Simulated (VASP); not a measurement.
# SnS (Fm-3m) in VASP: a series of runs

One crystal, SnS, is run at these levels: PBEsol; tasks: single point.

Program: VASP 6.6.1. These are calculated values, not measurements. Logs are shortened: lines on timing, memory, paths and dates and some standing lists are left out, and cuts for length are marked.

### Step 1. The crystal as given

It takes space group Fm-3m (No. 225, cubic). Conventional cell: a = 5.705 Å, b = 5.705 Å, c = 5.705 Å, α = 90.00°, β = 90.00°, γ = 90.00°. Around Sn (site symmetry m-3m) lie 6 S at 2.85 Å. Around S (site symmetry m-3m) lie 6 Sn at 2.85 Å.

Measurements of this composition are mostly on another form, of space group No. 62.

### Step 2. Single point, PBEsol

INCAR reads:

```
PREC     = Accurate       # precision mode
ENCUT    = 520            # plane-wave cutoff, eV
EDIFF    = 1E-7           # SCF threshold, eV
ISMEAR   = 0              # smearing method
SIGMA    = 0.05           # smearing width, eV
LREAL    = F              # projectors in reciprocal space
LASPH    = T              # aspherical terms in the spheres
NELM     = 100            # most SCF steps
ALGO     = Fast           # electronic algorithm
ISIF     = 2              # what is computed and relaxed
LWAVE    = F              # write WAVECAR
LCHARG   = F              # write CHGCAR
GGA      = PS             # functional
NBANDS   = 17             # bands
```

KPOINTS reads:

```
Automatic mesh
0
Gamma
  6 6 6
```

POSCAR reads:

```
SnS
1.0
    0.0000000000      2.8525050222      2.8525050222
    2.8525050222      0.0000000000      2.8525050222
    2.8525050222      2.8525050222      0.0000000000
Sn S
1 1
Direct
    0.0000000000      0.0000000000      0.0000000000
    0.5000000000      0.5000000000      0.5000000000
```

Potentials or basis: VASP PAW PBE potentials, release 64 (Sn_d, S).

The run is started by

```
$ cat potpaw_PBE.64/Sn_d/POTCAR potpaw_PBE.64/S/POTCAR > POTCAR
$ mpirun -np 1 vasp_std > vasp.out
```

OUTCAR:

```text
PREC = Accurate
   ENCUT = 520
   EDIFF = 1E-7
   ISMEAR = 0
   LREAL = F
   LASPH = T
   NELM = 100
   ISIF = 2
   GGA = PS

 ion  position               nearest neighbor table
   1  0.000  0.000  0.000-   2 2.85   2 2.85   2 2.85   2 2.85   2 2.85   2 2.85
   2  0.500  0.500  0.500-   1 2.85   1 2.85   1 2.85   1 2.85   1 2.85   1 2.85

  LATTYP: Found a face centered cubic cell.
 ALAT       =     5.7050100444

  Lattice vectors:

 A1 = (   0.0000000000,   2.8525050222,   2.8525050222)
 A2 = (   2.8525050222,   0.0000000000,   2.8525050222)
 A3 = (   2.8525050222,   2.8525050222,   0.0000000000)

Analysis of symmetry for initial positions (statically):
=====================================================================
 Subroutine PRICEL returns:
 Original cell was already a primitive cell.

 Routine SETGRP: Setting up the symmetry group for a
 face centered cubic supercell.

 Subroutine GETGRP returns: Found 48 space group operations
 (whereof 48 operations were pure point group operations)
 out of a pool of 48 trial point group operations.

The static configuration has the point symmetry O_h .

Analysis of symmetry for dynamics (positions and initial velocities):
=====================================================================
 Subroutine PRICEL returns:
 Original cell was already a primitive cell.

 Routine SETGRP: Setting up the symmetry group for a
 face centered cubic supercell.

 Subroutine GETGRP returns: Found 48 space group operations
 (whereof 48 operations were pure point group operations)
 out of a pool of 48 trial point group operations.

The dynamic configuration has the point symmetry O_h .

 Subroutine INISYM returns: Found 48 space group operations
 (whereof 48 operations are pure point group operations),
 and found     1 'primitive' translations

----------------------------------------------------------------------------------------

                                     Primitive cell

  volume of cell :      46.4204

  direct lattice vectors                    reciprocal lattice vectors
     0.000000000  2.852505022  2.852505022    -0.175284529  0.175284529  0.175284529
     2.852505022  0.000000000  2.852505022     0.175284529 -0.175284529  0.175284529
     2.852505022  2.852505022  0.000000000     0.175284529  0.175284529 -0.175284529

  length of vectors
     4.034051289  4.034051289  4.034051289     0.303601710  0.303601710  0.303601710

  position of ions in fractional coordinates (direct lattice)
     0.000000000  0.000000000  0.000000000
     0.500000000  0.500000000  0.500000000

  ion indices of the primitive-cell ions
   primitive index   ion index
                 1           1
                 2           2

----------------------------------------------------------------------------------------

 KPOINTS: Automatic mesh

Automatic generation of k-mesh.
 Grid dimensions read from file:
 generate k-points for:    6    6    6

 Generating k-lattice:

  Cartesian coordinates                     Fractional coordinates (reciprocal lattice)
    -0.029214088  0.029214088  0.029214088     0.166666667  0.000000000  0.000000000
     0.029214088 -0.029214088  0.029214088     0.000000000  0.166666667  0.000000000
     0.029214088  0.029214088 -0.029214088     0.000000000  0.000000000  0.166666667

  Length of vectors
     0.050600285  0.050600285  0.050600285

  Shift w.r.t. Gamma in fractional coordinates (k-lattice)
     0.000000000  0.000000000  0.000000000

 Subroutine IBZKPT returns following result:
 ===========================================

 Found     16 irreducible k-points:

 Following reciprocal coordinates:
            Coordinates               Weight
  0.000000  0.000000  0.000000      1.000000
  0.166667  0.000000  0.000000      8.000000
  0.333333  0.000000  0.000000      8.000000
  0.500000  0.000000  0.000000      4.000000
  0.166667  0.166667  0.000000      6.000000
  0.333333  0.166667  0.000000     24.000000
[... 8 lines left out ...]
 -0.333333  0.333333  0.166667     24.000000
 -0.333333  0.500000  0.166667     12.000000
   k-points           NKPTS =     16   k-points in BZ     NKDIM =     16   number of bands    NBANDS=     17
   number of dos      NEDOS =    301   number of ions     NIONS =      2
   total plane-waves  NPLWV =  27000
   dimension x,y,z NGX =    30 NGY =   30 NGZ =   30
   dimension x,y,z NGXF=    60 NGYF=   60 NGZF=   60
   ions per type =               1   1
   NGX,Y,Z   is equivalent  to a cutoff of  12.36, 12.36, 12.36 a.u.
   NGXF,Y,Z  is equivalent  to a cutoff of  24.73, 24.73, 24.73 a.u.
 SYSTEM =  unknown system
   PREC   = accura    normal or accurate (medium, high low for compatibility)
   ISTART =      0    job   : 0-new  1-cont  2-samecut
   ICHARG =      2    charge: 1-file 2-atom 10-const
   ISPIN  =      1    spin polarized calculation?
   LNONCOLLINEAR =      F non collinear calculations
   LSORBIT =      F    spin-orbit coupling
   LASPH  =      T    aspherical Exc in radial PAW
   ENCUT  =  520.0 eV  38.22 Ry    6.18 a.u.   7.50  7.50  7.50*2*pi/ulx,y,z
   NELM   =    100;   NELMIN=  2; NELMDL= -5     # of ELM steps
   EDIFF  = 0.1E-06   stopping-criterion for ELM
   LREAL  =      F    real-space projection
   EDIFFG = 0.1E-05   stopping-criterion for IOM
   NSW    =      0    number of steps for IOM
   IBRION =     -1    ionic relax: 0-MD 1-quasi-New 2-CG
   NFREE  =      0    steps in history (QN), initial steepest desc. (CG)
   ISIF   =      2    stress and relaxation
   ISYM   =      2    0-nonsym 1-usesym 2-fastsym
   POTIM  = 0.5000    time-step for ionic-motion
   TEBEG  =    0.0;   TEEND  =   0.0 temperature during run
   PSTRESS=    0.0 pullay stress
   NELECT =      20.0000    total number of electrons
   NUPDOWN=      -1.0000    fix difference up-down
   EMIN   =  10.00;   EMAX   =-10.00  energy-range for DOS
   EFERMI =   0.00;   METHOD = LEGACY
   ISMEAR =     0;   SIGMA  =   0.05  broadening in eV -4-tet -1-fermi 0-gaus
   EFERMI_NEDOS =   21; number of points for ismear=-14 and -15
   IALGO  =     68    algorithm
   IMIX   =      4    mixing-type and parameters
     AMIX     =   0.40;   BMIX     =  1.00
     AMIX_MAG =   1.60;   BMIX_MAG =  1.00
  volume/ion in A,a.u.               =      23.21       156.63
  Fermi-wavevector in a.u.,A,eV,Ry     =   1.236465  2.336580 20.801201  1.528845
  Thomas-Fermi vector in A             =   2.371072
   LORBIT       =      0    0 simple, 1 ext, 2 COOP (PROOUT), +10 PAW based schemes
   GGA     = PS    functional components
   LHFCALC =     F    Hartree Fock is set to
   AEXX    =    0.0000 exact exchange contribution
   IVDW    =     0    specifies the selected vdW correction
   LEPSILON=     F    determine dielectric tensor
   LRPA    =     F    only Hartree local field effects (RPA)
 non-spin polarized calculation
 RMM-DIIS sequential band-by-band and
 Gauss-broadening in eV      SIGMA  =   0.05
  energy-cutoff  :      520.00
  volume of cell :       46.42
 maximum number of plane-waves:      1272
 NGX is ok and might be reduce to    30
   NGX = 15   NGY = 15   NGZ = 15

 number of electron      19.9999994 magnetization

 Free energy of the ion-electron system (eV)
  ---------------------------------------------------
  ext. energy  EPLUGINS =         0.00000000
  ---------------------------------------------------
  free energy    TOTEN  =        -9.53858556 eV

  energy without entropy =       -9.53858556  energy(sigma->0) =       -9.53858556

 E-fermi :   7.2552     XC(G=0): -10.2484

 val. band max:        6.9658642443   @ k =   0.5000   0.0000   0.0000
 cond. band min:       7.9367411022   @ k =   0.5000   0.0000   0.0000
 fundamental gap:      0.9708768579
 Fermi energy:         7.2552030545

 k-point     1 :       0.0000    0.0000    0.0000
  band No.  band energies     occupation
      1     -14.4319      2.00000
      2     -14.4319      2.00000
      3     -14.4319      2.00000
      4     -14.4276      2.00000
      5     -14.4276      2.00000
      6      -7.3169      2.00000
[... 9 lines left out ...]
     16      12.8985      0.00000
     17      15.2871      0.00000

 k-point     2 :       0.1667    0.0000    0.0000
  band No.  band energies     occupation
      1     -14.4324      2.00000
      2     -14.4324      2.00000
      3     -14.4309      2.00000
      4     -14.4245      2.00000
      5     -14.4245      2.00000
      6      -7.0751      2.00000
[... 9 lines left out ...]
     16      13.6139      0.00000
     17      17.2778      0.00000

 k-point     3 :       0.3333    0.0000    0.0000
  band No.  band energies     occupation
      1     -14.4393      2.00000
      2     -14.4393      2.00000
      3     -14.4291      2.00000
      4     -14.4124      2.00000
      5     -14.4124      2.00000
      6      -6.4740      2.00000
[... 9 lines left out ...]
     16      15.3003      0.00000
     17      19.7008      0.00000

 k-point     4 :       0.5000    0.0000    0.0000
  band No.  band energies     occupation
      1     -14.4428      2.00000
      2     -14.4428      2.00000
      3     -14.4282      2.00000
      4     -14.4061      2.00000
      5     -14.4061      2.00000
      6      -6.0692      2.00000
[... 9 lines left out ...]
     16      17.1645      0.00000
     17      17.7521      0.00000
[... 183 lines left out ...]
      1     -14.4552      2.00000
      2     -14.4318      2.00000
      3     -14.4281      2.00000
      4     -14.4098      2.00000
      5     -14.4075      2.00000
      6      -6.0304      2.00000
[... 9 lines left out ...]
     16      17.4987      0.00000
     17      18.0139      0.00000

 k-point    15 :      -0.3333    0.3333    0.1667
  band No.  band energies     occupation
      1     -14.4580      2.00000
      2     -14.4301      2.00000
      3     -14.4210      2.00000
      4     -14.4189      2.00000
      5     -14.4026      2.00000
      6      -5.7460      2.00000
[... 9 lines left out ...]
     16      18.4981      0.00000
     17      19.1356      0.00000

 k-point    16 :      -0.3333    0.5000    0.1667
  band No.  band energies     occupation
      1     -14.4688      2.00000
      2     -14.4338      2.00000
      3     -14.4214      2.00000
      4     -14.4106      2.00000
      5     -14.3986      2.00000
      6      -5.6351      2.00000
[... 9 lines left out ...]
     16      18.6161      0.00000
     17      19.3755      0.00000

------------------------ aborting loop because EDIFF is reached ----------------------------------------

  FORCE on cell =-STRESS in cart. coord.  units (eV):
  Direction    XX          YY          ZZ          XY          YZ          ZX
  --------------------------------------------------------------------------------------
  -------------------------------------------------------------------------------------
  Total        0.2106838      0.2106838      0.2106838      0.0000000     -0.0000000     -0.0000000
  in kB        7.2716425      7.2716425      7.2716425      0.0000000     -0.0000000     -0.0000000
  external PRESSURE =       7.2716425 kB  Pullay stress =       0.0000000 kB

 VOLUME and BASIS-vectors are now :
 -----------------------------------------------------------------------------
  energy-cutoff  :      520.00
  volume of cell :       46.42
      direct lattice vectors                 reciprocal lattice vectors
     0.000000000  2.852505022  2.852505022    -0.175284529  0.175284529  0.175284529
     2.852505022  0.000000000  2.852505022     0.175284529 -0.175284529  0.175284529
     2.852505022  2.852505022  0.000000000     0.175284529  0.175284529 -0.175284529

 POSITION                                       TOTAL-FORCE (eV/Angst)
 -----------------------------------------------------------------------------------
      0.00000      0.00000      0.00000         0.000000     -0.000000     -0.000000
      2.85251      2.85251      2.85251        -0.000000      0.000000      0.000000
 -----------------------------------------------------------------------------------
    total drift:                               -0.000000      0.000000      0.000000

  FREE ENERGIE OF THE ION-ELECTRON SYSTEM (eV)
  ---------------------------------------------------
  free  energy   TOTEN  =        -9.5385855588 eV

  energy  without entropy=       -9.5385855588  energy(sigma->0) =       -9.53858556
```

Run time: 10 s. Hardware: 1 thread of AMD EPYC 9R45 (Zen 5), shared host; peak memory 0.14 GiB.

Results:

* Free energy: -9.5386 eV
* Pressure: 0.7 GPa
* Band gap on the k mesh: 0.97 eV, direct

Levels at points of the mesh, in eV from the valence-band top:
```tsv
k point	band 7	band 8	band 9	band 10	band 11	band 12	band 13	band 14
(0.00, 0.00, 0.00)	-4.55	-2.65	-2.65	-2.65	5.13	5.13	5.13	5.93
(0.50, 0.00, 0.00)	-8.47	-2.41	-2.41	0.00	0.97	1.48	1.48	8.43
(0.50, 0.50, 0.00)	-6.15	-5.77	-4.14	-4.14	2.84	5.83	5.83	5.88
```

Caveat: the PAW data sets were made with another functional, which shifts forces and pressure a little; spin-orbit coupling is left out, which moves the levels of the heavy elements.

### Step 3. Single point, PBEsol

This run uses another cell than the first one, of 22.91 Å³/atom, 0.987 times its volume.

INCAR reads:

```
SYSTEM = SnS
PREC = Accurate
ENCUT = 520
EDIFF = 1E-6
ISMEAR = 0
SIGMA = 0.05
LREAL = .False.
LASPH = .True.
NELM = 100
ALGO = Normal
ISIF = 2
LWAVE = .False.
LCHARG = .False.
GGA = PS
NBANDS = 17
```

KPOINTS reads:

```
regular mesh
0
Gamma
  6 6 6
  0 0 0
```

POSCAR reads:

```
SnS
1.0
    0.0000000000      2.8400000000      2.8400000000
    2.8400000000      0.0000000000      2.8400000000
    2.8400000000      2.8400000000      0.0000000000
Sn S
1 1
Direct
    0.0000000000      0.0000000000      0.0000000000
    0.5000000000      0.5000000000      0.5000000000
```

Potentials or basis: VASP PAW PBE potentials, release 64 (Sn_d, S).

The run is started by

```
$ cat potpaw_PBE.64/Sn_d/POTCAR potpaw_PBE.64/S/POTCAR > POTCAR
$ mpirun -np 1 vasp_std > vasp.out
```

Wall time 7.6 s (1 thread of AMD EPYC 9R45 (Zen 5), shared host); peak memory 0.14 GiB.

The run converged. Its results:

```
Free energy            : -9.5340 eV
Pressure               : 1.6 GPa
Band gap on the k mesh : 1.04 eV, direct
```

Levels at points of the mesh, in eV from the valence-band top:
| k point | band 8 | band 9 | band 10 | band 11 | band 12 | band 13 |
| --- | --- | --- | --- | --- | --- | --- |
| (0.00, 0.00, 0.00) | -2.68 | -2.68 | -2.68 | 5.20 | 5.20 | 5.20 |
| (0.50, 0.00, 0.00) | -2.44 | -2.44 | 0.00 | 1.04 | 1.48 | 1.48 |
| (0.50, 0.50, 0.00) | -5.76 | -4.19 | -4.19 | 2.80 | 5.92 | 5.92 |

Caveat: the PAW data sets were made with another functional, which shifts forces and pressure a little; spin-orbit coupling is left out, which moves the levels of the heavy elements. A k mesh can miss the band edges.
